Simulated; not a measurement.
**Structure optimisation: titanium, fcc**

Level of theory: DFT, revPBE, plane waves (420 eV) with PAW, scalar-relativistic. The PAW files were generated under PBE, with cores re-solved for the functional.

k-point mesh 13×13×13, Fermi-Dirac smearing 0.1 eV, no spin polarisation. Cell and atoms relax.

Starting structure:

```yaml
crystal:
  lattice:
    - [0.0, 2.0668332624, 2.0668332624]
    - [2.0668332624, 0.0, 2.0668332624]
    - [2.0668332624, 2.0668332624, 0.0]
  atoms:
    - { symbol: Ti, position: [0.0, 0.0, 0.0] }
hamiltonian:
  xc: revpbe
  pseudopotentials:
    kind: paw
    paw:
      Ti: "pseudopotentials/Ti.paw"
basis:
  ecutwfc: 420
  fft_grid_basis: typed
kpoints:
  mp_grid: { grid: [13, 13, 13], shift: [0, 0, 0] }
magnetization:
  spin_polarized: false
scf:
  occupations: { method: fermi_dirac, width: 0.1 }
relax:
  max_steps: 60
  f_tol: 0.01
  cell: {}
output:
  write_density: true
  write_potential: true
  elf: true
  volumetric_format: npy
```

Task: What cell does the relaxation end in?

Result: Fm-3m with a = 4.146 Å; 17.81 Å³ per atom against 17.66 at the start (0.9 %).

Task: How much energy does the relaxation gain?

Result: 0.4 meV per atom.

Path of the relaxation (the plane waves are chosen anew near the end, which can shift the energy a little):

| step | E − E(final) (meV/atom) | V (Å³/atom) | P (GPa) | max force (eV/Å) |
| --- | --- | --- | --- | --- |
| 0 | 0.41 | 17.658 | 0.88 | 0.000 |
| 1 | 0.41 | 17.954 | -0.82 | 0.000 |
| 2 | 0.02 | 17.810 | -0.01 | 0.000 |
| 3 | 0.00 | 17.810 | -0.01 | 0.000 |

Time and hardware: the revPBE relaxation behind this took 1.7 s of wall time on 2 threads (processor not recorded). The program was a development build.
